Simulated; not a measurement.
Theory: DFT PBE, scalar-relativistic, plane waves, PAW. All cells share a 420 eV cutoff and Γ-centred k meshes spaced at most about 0.3 Å⁻¹ (about 0.25 or finer for metals, 2π included). No spin polarisation.

These are static total energies at zero pressure.

Two relaxed structures of ZnTe2O3:

A.

```xyz
6
Lattice="2.9110 1.6807 3.0489 -2.9110 1.6807 3.0489 0.0000 -3.3613 3.0489" Properties=species:S:1:pos:R:3 pbc="T T T"
Zn    0.0000    0.0000    0.0000
Te    0.0000    0.0000    6.1451
Te    0.0000    0.0000    3.0015
O    -1.4555    0.8403    1.5244
O     1.4555    0.8403    1.5244
O     0.0000   -1.6807    1.5244
```

B.

```xyz
6
Lattice="5.7090 0.0000 0.0000 -2.8545 4.9441 0.0000 0.0000 0.0000 3.3862" Properties=species:S:1:pos:R:3 pbc="T T T"
Zn    0.0000    0.0000    0.0000
Te    0.0000    3.2961    0.0000
Te    2.8545    1.6480    0.0000
O     2.8545    0.0000    1.6931
O     1.4272    2.4721    1.6931
O    -1.4272    2.4721    1.6931
```

Question: Which would you expect to be lower, and how large is the difference?

Answer: A is lower, by 245 meV/atom. A has space group R-3m (No. 166), 14.9 Å³/atom and no gap on its mesh; B has space group P6/mmm (No. 191), 15.9 Å³/atom and no gap. The shortest distance is 2.24 Å (Te–O) in A and 2.36 Å (Te–O) in B. The denser one is the lower, and pressure would at first widen the difference. In A, around Zn lie 6 O at 2.27 Å; around Te lie 3 O at 2.24 Å; around O lie 2 Te at 2.24 Å and 2 Zn at 2.27 Å. In B, around Zn lie 6 Te at 3.30 Å, 12 O at 3.32 Å and 2 Zn at 3.39 Å; Te has 6 O at 2.36 Å, 3 Zn at 3.30 Å and 5 Te at 3.30–3.39 Å; around O lie 4 Te at 2.36 Å, 4 O at 2.85 Å and 4 Zn at 3.32 Å. Both come from invented guesses.

These runs have no spin–orbit coupling, which can matter for Te. Cells relaxed within their symmetry can be saddle points.
